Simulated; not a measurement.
O started on top of a surface atom in h-BN monolayer AlN, 51 atoms

Theory: DFT, PBEsol, PAW, plane waves.

Command:

```sh
dft run in.yaml --threads 7 --pin off --max-ram 13300MiB --runs-dir r --events-out ev --progress --plain
```

The input less its lattice and atoms:

```yaml
kpoints:
  mp_grid: { grid: [1, 1, 1] }
hamiltonian:
  xc: pbesol
scf:
  occupations: { method: fermi_dirac, width: 0.01 }
relax:
  f_tol: 0.03
  max_steps: 80
  escape_saddle: false
  adjacent_minimum: "off"
output:
  forces: true
  eigenvalues: true
  populations: true
```

Start:

```xyz
51
Lattice="15.5686 0.0000 0.0000 -7.7843 13.4828 0.0000 0.0000 0.0000 15.0000" Properties=species:S:1:pos:R:3 pbc="T T T"
Al    0.0114    1.8248    7.5070
Al   -1.5623    4.5074    7.5271
Al   -3.0679    7.2274    7.4803
Al   -4.6592    9.9130    7.4825
Al   -6.2211   12.6012    7.5060
Al    3.0830    1.7773    7.5215
Al    1.5653    4.4511    7.5003
Al   -0.0319    7.2043    7.5029
Al   -1.5515    9.8829    7.5044
Al   -3.1274   12.5925    7.4962
Al    6.2394    1.7983    7.5116
Al    4.6879    4.4974    7.5061
Al    3.0941    7.2113    7.4915
Al    1.5528    9.8889    7.5023
Al   -0.0141   12.5917    7.5399
Al    9.3590    1.7958    7.4805
Al    7.7903    4.4834    7.4693
Al    6.2295    7.2024    7.5138
Al    4.6481    9.8594    7.4688
Al    3.1201   12.5922    7.5093
Al   12.4393    1.7835    7.5519
Al   10.8769    4.5208    7.5020
Al    9.3356    7.1950    7.5123
Al    7.7757    9.9063    7.4929
Al    6.1984   12.5641    7.4970
N     1.5356    0.9095    7.4709
N     0.0063    3.5796    7.5122
N    -1.5656    6.2769    7.4855
N    -3.0938    8.9858    7.5191
N    -4.6891   11.6813    7.4852
N     4.6859    0.8695    7.5138
N     3.0980    3.5906    7.4917
N     1.6156    6.3019    7.5063
N    -0.0224    8.9770    7.5088
N    -1.5340   11.6516    7.4870
N     7.7677    0.8769    7.4626
N     6.2086    3.5986    7.5400
N     4.6776    6.2900    7.4738
N     3.0975    8.9909    7.5246
N     1.5652   11.6999    7.4979
N    10.8750    0.8664    7.5107
N     9.3184    3.6000    7.5120
N     7.7969    6.3278    7.4726
N     6.2534    9.0033    7.4924
N     4.6479   11.6943    7.5043
N    13.9980    0.8876    7.5012
N    12.4587    3.6085    7.4861
N    10.8862    6.3084    7.5247
N     9.3361    9.0253    7.4991
N     7.8011   11.6914    7.4771
O     3.0965    7.1902    9.3686
```

Steps:

| step | energy less the first (eV) | largest force component (eV/Å) |
| --- | --- | --- |
| start | 0.000 | 3.020 |
| 1 | -0.944 | 1.929 |
| 2 | -1.259 | 0.685 |
| 3 | -1.460 | 0.656 |
| 4 | -1.766 | 1.216 |
| 5 | -2.305 | 1.914 |
| 6 | -2.957 | 2.170 |
| 7 | -3.351 | 0.615 |
| 8 | -3.518 | 0.592 |
| 9 | -3.650 | 0.486 |
| 10 | -3.871 | 0.445 |
| 11 | -4.078 | 0.297 |
| 12 | -4.152 | 0.064 |
| 13 | -4.155 | 0.027 |
| 14 | -4.156 | 0.043 |
| 15 | -4.156 | 0.010 |

A structure on the way, about -1.26 eV from the start:

```
Al N O
1.0
    15.56856    0.00000    0.00000
    -7.78428   13.48277    0.00000
     0.00000    0.00000   15.00000
Al N O
25 25 1
Cartesian
  0.0056 1.8028 7.5104
  -1.5610 4.4965 7.4994
  -3.1020 7.2064 7.5222
  -4.6649 9.8992 7.5114
  -6.2199 12.5903 7.4910
  3.1116 1.7946 7.5069
  1.5600 4.4689 7.5090
  -0.0196 7.2044 7.5007
  -1.5556 9.8947 7.5111
  -3.1129 12.5935 7.5099
  6.2341 1.8044 7.5130
  4.6760 4.4986 7.5060
  3.1091 7.2009 7.7264
  1.5529 9.8945 7.4865
  -0.0032 12.5942 7.4807
  9.3502 1.8019 7.5098
  7.7885 4.4983 7.5150
  6.2379 7.2039 7.4537
  4.6765 9.8876 7.4685
  3.1195 12.5869 7.4944
  12.4548 1.7931 7.4959
  10.8950 4.5068 7.5146
  9.3471 7.1971 7.4951
  7.7903 9.8968 7.4831
  6.2280 12.5813 7.4981
  1.5567 0.9044 7.5072
  -0.0008 3.5884 7.5117
  -1.5616 6.2863 7.5037
  -3.1062 8.9903 7.5180
  -4.6685 11.6878 7.5014
  4.6802 0.8952 7.5146
  3.1125 3.5950 7.5046
  1.5613 6.2893 7.4050
  -0.0084 8.9898 7.4951
  -1.5490 11.6813 7.5044
  7.7827 0.9019 7.4960
  6.2225 3.6023 7.5220
  4.6862 6.2946 7.3990
  3.1140 9.0057 7.3845
  1.5595 11.6939 7.4919
  10.8926 0.8914 7.5065
  9.3361 3.6012 7.5079
  7.7954 6.3072 7.4819
  6.2439 9.0007 7.4601
  4.6718 11.6950 7.4830
  14.0119 0.8972 7.5119
  12.4548 3.5984 7.5050
  10.8989 6.2986 7.5220
  9.3468 9.0018 7.4931
  7.7959 11.6908 7.4905
  2.8655 7.0694 9.4716
```

End:

```
Al N O
1.0
    15.56856    0.00000    0.00000
    -7.78428   13.48277    0.00000
     0.00000    0.00000   15.00000
Al N O
25 25 1
Direct
  0.07012 0.13606 0.50289
  0.06909 0.33473 0.50086
  0.07012 0.53442 0.50284
  0.06936 0.73461 0.50430
  0.06936 0.93512 0.50433
  0.26955 0.13607 0.50286
  0.27045 0.33730 0.49436
  0.27044 0.53352 0.49434
  0.26954 0.73385 0.50284
  0.26928 0.93483 0.50434
  0.46908 0.13476 0.50385
  0.46924 0.33473 0.50083
  0.46666 0.53351 0.49431
  0.46924 0.73488 0.50083
  0.46908 0.93469 0.50386
  0.66919 0.13478 0.50428
  0.66921 0.33489 0.50382
  0.66790 0.53442 0.50282
  0.66790 0.73385 0.50283
  0.66921 0.93469 0.50385
  0.86928 0.13476 0.50387
  0.86928 0.33488 0.50384
  0.86914 0.53469 0.50432
  0.86885 0.73461 0.50427
  0.86914 0.93483 0.50436
  0.13614 0.06868 0.50355
  0.13729 0.26976 0.50010
  0.13729 0.46790 0.50007
  0.13614 0.66783 0.50349
  0.13587 0.86812 0.50455
  0.33569 0.06853 0.50406
  0.33607 0.26977 0.50009
  0.33584 0.46810 0.44468
  0.33607 0.66668 0.50007
  0.33568 0.86753 0.50405
  0.53577 0.06807 0.50429
  0.53585 0.26812 0.50311
  0.53420 0.46790 0.50003
  0.53420 0.66667 0.50003
  0.53585 0.86809 0.50314
  0.73590 0.06807 0.50433
  0.73590 0.26820 0.50430
  0.73545 0.46829 0.50403
  0.73529 0.66783 0.50346
  0.73545 0.86753 0.50406
  0.93644 0.06852 0.50409
  0.93588 0.26813 0.50313
  0.93644 0.46829 0.50404
  0.93585 0.66809 0.50453
  0.93585 0.86812 0.50456
  0.33586 0.46812 0.55531
```

Self-consistency was reached.

Time: 2.2 min of wall time on 7 threads of a Neoverse-V2 processor, on a host shared with other runs; peak host memory 2.5 GiB.

Question: How much energy did the relaxation gain, and which atom moved most?

Answer: 4.16 eV in 15 steps, from a start with small random displacements (neighbours that lie too close to an added atom are first pushed off); atom 51 (O) moved 2.03 Å, the median atom 0.07 Å (drift of the whole cell removed).
